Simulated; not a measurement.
# Notes on CaAl$_{2}$Ge$_{2}$

```
Ca Al Ge
1.0
     4.23198    0.08958    0.02400
    -2.03841    3.34094   -0.02102
     0.04125   -0.01791    7.14330
Ca Al Ge
1 2 2
Direct
  0.98547 0.99074 0.00607
  0.31700 0.69252 0.64249
  0.68601 0.38860 0.36827
  0.39065 0.75632 0.27354
  0.70245 0.32045 0.73388
```

The numbers come from plane-wave PAW DFT: PBE, no spin polarisation, 420 eV, 5×5×3 (shifted by 0, 0.5, 0.5 steps) k points, fermi-dirac occupations (width 0.0325 eV). Nothing was relaxed.

(1) What is the formation energy?

(2) Is there a gap?

(3) Which atom feels the largest force, and which way?

(4) What does the stress say?

Origin: a strained cell with displaced atoms, so it need not be a known compound. Caveats: the k mesh is coarse if the cell is a metal; atoms or cell far from equilibrium.

Results:

(1) -0.18 eV an atom against the elements' usual phases (free molecules for gases, crystals otherwise, with no correction for O₂ or N₂), so it is bound against them; other compounds may still compete. Relaxing would lower it.

(2) It is a metal, with about 0.34 states/eV a cell as the mean within 0.25 eV of the Fermi level, mostly Ge p (60 %) and Al p (17 %).

(3) The largest is on Ge4: 2.79 eV/Å, components (-0.79, -2.52, -0.91). It makes 163° with the line to a nearest neighbour, Al3 at 2.24 Å, pointing away from it.

(4) The pressure is 9.0 GPa (compression positive), so with the atoms held at these fractions the cell would first expand; the forces are large, so a full relaxation may end otherwise. The principal stresses 2.7, 3.9, 20.3 GPa differ, so its shape would change too.

The run behind this (5 atoms in its input) took 11 s of wall time on 2 threads (processor not recorded). The command was `dft run input.yaml --threads 2 --pin off --max-ram 2560MiB --backend cpu --events-out ev --progress --plain --runs-dir out`. The program was a development build.
